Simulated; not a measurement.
Method: DFT PBE, scalar-relativistic, plane waves, PAW. Settings: cutoff 420 eV, Γ-centred meshes spaced at most about 0.3 Å⁻¹, and about 0.25 Å⁻¹ or finer for metals (2π included), Gaussian smearing. No spin polarisation.

These are static total energies at zero pressure.

Two relaxed structures of Sb₃Se:

A. Space group R-3c (No. 167), trigonal, a = 7.155 Å, c = 15.283 Å. Sb has 2 Se at 3.00 Å, 4 Sb at 3.15–3.28 Å and 4 Sb at 3.72 Å; Se has 6 Sb at 3.00 Å.

B. Space group Fm-3m (No. 225), cubic, a = 7.420 Å. Sb on a site of symmetry -43m has 4 Se at 3.21 Å, 4 Sb at 3.21 Å and 6 Sb at 3.71 Å; around Sb on a site of symmetry m-3m lie 8 Sb at 3.21 Å and 6 Se at 3.71 Å; Se has 8 Sb at 3.21 Å and 6 Sb at 3.71 Å.

Question: Which is lower in energy, and by how much?

Answer: A is lower, by 39 meV/atom. A has space group R-3c (No. 167), 28.2 Å³/atom and no gap on its mesh; B has the BiF3 (D0_3) type, space group Fm-3m (No. 225), 25.5 Å³/atom and no gap. Counting Sb atoms around Se (those within 1.25 times the shortest such distance or 1.15 times the sum of covalent radii; a plus sign parts nearer from farther groups; the shortest distance is added where it is long for a bond), A has Se 6 and B has Se 8+6 from 3.2 Å. The lower one is the more open, so pressure narrows the difference. Even the lower one lies +0.15 eV/atom against the reference forms of the elements (uncorrected), so neither is stable at this level. Both come from invented guesses. The lowest form computed isn't among them: it has space group Im-3m (No. 229), 28.6 Å³/atom and lies 145 meV/atom below the best shown.

Spin–orbit coupling, which can matter for Sb, is left out. In Fm-3m an odd number of electrons in the primitive cell allows no gap without spin; a larger cell or a magnetic state could open one. Cells relaxed within their symmetry can be saddle points. Some candidate types were left out of the draw beforehand, so a known form may be missing.
